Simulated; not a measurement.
**An added Be started as a split pair with a Si atom in chalcopyrite ZnSiP2, 65 atoms, charge +2**

All numbers come from an electronic-structure code (PAW, plane waves, no spin–orbit coupling) at the single k point (¼, ¼, ¼) without its symmetry partners. The atoms were relaxed with PBEsol in a fixed cell; other functionals are single points on those atoms unless said otherwise. The valence top and gap of the host come from the perfect supercell at Γ, which can miss a band edge that doesn't fold there, PBEsol gap 1.13 eV, HSE06 gap 1.97 eV. The charge correction uses an assumed dielectric constant of 11.

Cell: a = 10.705 Å, b = 10.705 Å, c = 10.445 Å, α = 90.00°, β = 90.00°, γ = 90.00°.

Nearest atoms after relaxation, from the placed atom (for vacancies from the middle of the vacant sites): Zn at 2.21 Å, P at 2.26 Å, Zn at 2.33 Å, P at 2.37 Å, P at 2.56 Å, Si at 2.67 Å, Si at 2.72 Å, P at 2.81 Å.

Chemical potentials μ are those of reference phases of the elements at zero temperature by the same functional (the usual solids, diamond for C, grey Sn, and the molecules H2, N2, O2, F2, Cl2, Br2 and S8).

```tsv
functional	E(defect) − E(host) − Σ nμ + q·E_VBM (eV)	monopole (eV)	alignment (eV)	formation energy at E_F = VBM (eV)	moment (μB)	wall time, shared host
PBEsol	0.67	0.70	-0.07	1.30	0 (no spin)	21 s on NVIDIA GB300 (relaxation)
HSE06	0.10	0.70	-0.05	0.75	0 (no spin)	30 s on NVIDIA GB300
```

HSE06 one-electron levels near the gap (the ten most localised at most), from the host's valence top, not corrected for the charge's images:

```tsv
level (eV)	spin	filling	atoms sharing it	element of the atom with most weight
-0.28	both	2.00	52.6	spread
-0.16	both	2.00	48.3	spread
1.82	both	0.00	16.4	Be
```

All elements are taken at their own reference at once; growth conditions shift these energies, within the limits that competing phases set.

One k point and a cell of this size can leave errors of several tenths of an eV in such numbers.
